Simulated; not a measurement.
GaB₃Sb₄, ordered on the zincblende lattice (Amm2) with 8 atoms a cell, relaxed with r2SCAN. Space group Amm2 (No. 38), orthorhombic; conventional cell a = 3.858 Å, b = 7.771 Å, c = 11.018 Å, 20.65 Å³ an atom. Around B lie 4 Sb at 2.32–2.38 Å; around B lie 4 Sb at 2.27–2.40 Å; around Ga lie 4 Sb at 2.49–2.51 Å; around Sb lie 4 B at 2.38–2.40 Å; around Sb lie 3 B at 2.32 Å and 1 Ga at 2.51 Å; around Sb lie 2 B at 2.27 Å and 2 Ga at 2.49 Å.

```cif
data_structure
_symmetry_space_group_name_H-M 'P 1'
_symmetry_Int_Tables_number 1
_cell_length_a 3.8581
_cell_length_b 6.7412
_cell_length_c 6.7412
_cell_angle_alpha 70.392
_cell_angle_beta 90.000
_cell_angle_gamma 90.000
_cell_volume 165.16
loop_
_atom_site_label
_atom_site_type_symbol
_atom_site_fract_x
_atom_site_fract_y
_atom_site_fract_z
_atom_site_occupancy
B1 B 0.00000 0.99833 0.99833 1
B2 B 0.50000 0.99818 0.50300 1
B3 B 0.50000 0.50300 0.99818 1
Ga1 Ga 0.00000 0.49853 0.49853 1
Sb1 Sb 0.50000 0.12436 0.12436 1
Sb2 Sb 0.00000 0.10253 0.63325 1
Sb3 Sb 0.00000 0.63325 0.10253 1
Sb4 Sb 0.50000 0.64182 0.64182 1
```

3 runs of the program on this cell differ in the functional (and in the settings that go with it). Levels are in eV from each run's valence top; v1 is the last filled band, c1 the first empty one.

Run A, mean stress -0.9 GPa (compression positive):
```tsv
point	v4	v3	v2	v1	c1	c2
Γ	-1.87	-0.41	-0.36	0.00	0.60	1.04
Y	-2.78	-2.65	-2.39	-1.25	1.16	1.18
C₀	-3.09	-2.59	-2.45	-0.95	1.65	1.82
```

Run B, mean stress 0.0 GPa (compression positive):
```tsv
point	v4	v3	v2	v1	c1	c2
Γ	-1.82	-0.39	-0.36	0.00	0.19	0.59
Y	-2.70	-2.58	-2.34	-1.22	0.73	0.77
C₀	-3.00	-2.56	-2.39	-0.94	1.22	1.39
```

Run C, mean stress +1.5 GPa (compression positive):
```tsv
point	v4	v3	v2	v1	c1	c2
Γ	-1.74	-0.39	-0.36	0.00	0.05	0.42
Y	-2.58	-2.46	-2.21	-1.14	0.59	0.63
C₀	-2.86	-2.45	-2.28	-0.88	1.04	1.23
```

Task: Match the runs to PBE, r2SCAN, HSE06.

Result: A is HSE06, B is r2SCAN, C is PBE. In order of the gap: PBE none (overlap 0.07), r2SCAN 0.05, HSE06 0.42 eV. The stress vanishes for r2SCAN, which relaxed the cell.

No spin polarisation. The prototype was imposed, so other structures may be more stable.

No spin-orbit coupling is included; it can move band edges with weight on the heavy atoms by tenths of an eV.

The stress of a hybrid is loosely converged in these runs.

Where bands overlap, v1 and c1 are numbered by the electron count and aren't everywhere filled or empty.

Gaps or overlaps of about a tenth of an eV are at the limit of these meshes: between the points read a gap can be smaller or closed.

The meshes of the hybrids are coarse, so their gaps aren't converged to the digits shown.

Wall times with 8 atoms in the input: r2SCAN single point, 15 s; PBE band structure, 22 s; PBE relaxation, 46 s; r2SCAN relaxation, 75 s; HSE06 single point, 96 s. They ran on 4 threads of Arm Neoverse V2. Launch command: `dft run input.yaml --threads 4 --pin off --max-ram 6451MiB --backend cpu --events-out ev --progress --plain --runs-dir out`. Each time covers all that its run computed. The hosts were shared with other jobs. The program was a development build.
